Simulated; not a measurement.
## Mn, bcc: geometry optimisation

These are results of DFT, BLYP, plane waves (420 eV) with PAW, scalar-relativistic, not measurements. The PAW files were generated under PBE, with cores re-solved for the functional.

k-point mesh 15×15×15, Fermi-Dirac smearing 0.05 eV, starting moments 3.00 μB. Cell and atoms relax.

Starting structure:

```xyz
1
Lattice="-1.4321 1.4321 1.4321 1.4321 -1.4321 1.4321 1.4321 1.4321 -1.4321" Properties=species:S:1:pos:R:3 pbc="T T T"
Mn    0.0000    0.0000    0.0000
```

Task: The pressure at the start is -7.5 GPa. By how much does the volume change?

Result: From 11.75 to 11.34 Å³ per atom, -3.5 %. The final cell has a = 2.830 Å.

Task: How much energy does the relaxation gain?

Result: 10.1 meV per atom.

Path of the relaxation (the plane waves are chosen anew near the end, which can shift the energy a little):

```json
{"step": "0", "E − E(final) (meV/atom)": "10.10", "V (Å³/atom)": "11.750", "P (GPa)": "-7.52", "max force (eV/Å)": "0.000"}
{"step": "1", "E − E(final) (meV/atom)": "0.79", "V (Å³/atom)": "11.454", "P (GPa)": "-2.32", "max force (eV/Å)": "0.000"}
{"step": "2", "E − E(final) (meV/atom)": "-0.09", "V (Å³/atom)": "11.327", "P (GPa)": "0.21", "max force (eV/Å)": "0.000"}
{"step": "3", "E − E(final) (meV/atom)": "-0.10", "V (Å³/atom)": "11.338", "P (GPa)": "0.00", "max force (eV/Å)": "0.000"}
{"step": "4", "E − E(final) (meV/atom)": "0.00", "V (Å³/atom)": "11.338", "P (GPa)": "-0.02", "max force (eV/Å)": "0.000"}
```

Task: Which magnetic state does it end in?

Result: ferromagnetic, net 0.83 μB per atom; moments 0.83 μB.

Cost: the BLYP relaxation behind this took 7.4 s on 2 threads of Intel Xeon Platinum 8488C (Sapphire Rapids). The command was `dft run input.yaml --threads 2 --pin off --max-ram 5120MiB --backend cpu --events-out ev --progress --plain --runs-dir out`. The host was shared with other jobs. The program was a development build.
